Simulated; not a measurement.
Method: DFT PBE, scalar-relativistic, plane waves, PAW. Settings: cutoff 420 eV, Γ-centred meshes spaced at most about 0.3 Å⁻¹, and about 0.25 Å⁻¹ or finer for metals (2π included), Gaussian smearing. No spin polarisation.

All energies are static (0 K, no zero-point motion).

Problem. Which of these relaxed structures of Be4Se is the lowest in energy?
A.

```
CELL_PARAMETERS angstrom
0.00000 3.97199 3.97199
3.97199 0.00000 3.97199
3.97199 3.97199 0.00000
ATOMIC_POSITIONS crystal
Be 0.84283 0.47152 0.84283
Be 0.84283 0.84283 0.47152
Be 0.84283 0.84283 0.84283
Be 0.47152 0.84283 0.84283
Se 0.00000 0.00000 0.00000
```

B.

```
CELL_PARAMETERS angstrom
3.96380 0.00000 0.00000
0.00000 3.96380 0.00000
0.00000 0.00000 3.96380
ATOMIC_POSITIONS crystal
Be 0.00000 0.00000 0.00000
Be 0.50000 0.00000 0.00000
Be 0.00000 0.50000 0.00000
Be 0.00000 0.00000 0.50000
Se 0.50000 0.50000 0.50000
```

Solution. B. The other, A, lies 182 meV/atom higher. Forms: B Pm-3m; A F-43m. Counting Be atoms around Se (those within 1.25 times the shortest such distance or 1.15 times the sum of covalent radii, 1.27 where that leaves under three; a plus sign parts nearer from farther groups; the shortest distance is added where it exceeds 1.18 times the sum of covalent radii): B has Se 12+8 from 2.8 Å; A has Se 4. Both come from invented guesses. The lowest form computed isn't among them: it has space group C222_1 (No. 20), 13.2 Å³/atom and lies 0.46 eV/atom below the best shown. Even the lowest of the cells shown lies +0.73 eV/atom against the elements.

Cells relaxed within their symmetry can be saddle points. Some types were kept out of the candidates beforehand, so the set may lack a known form.
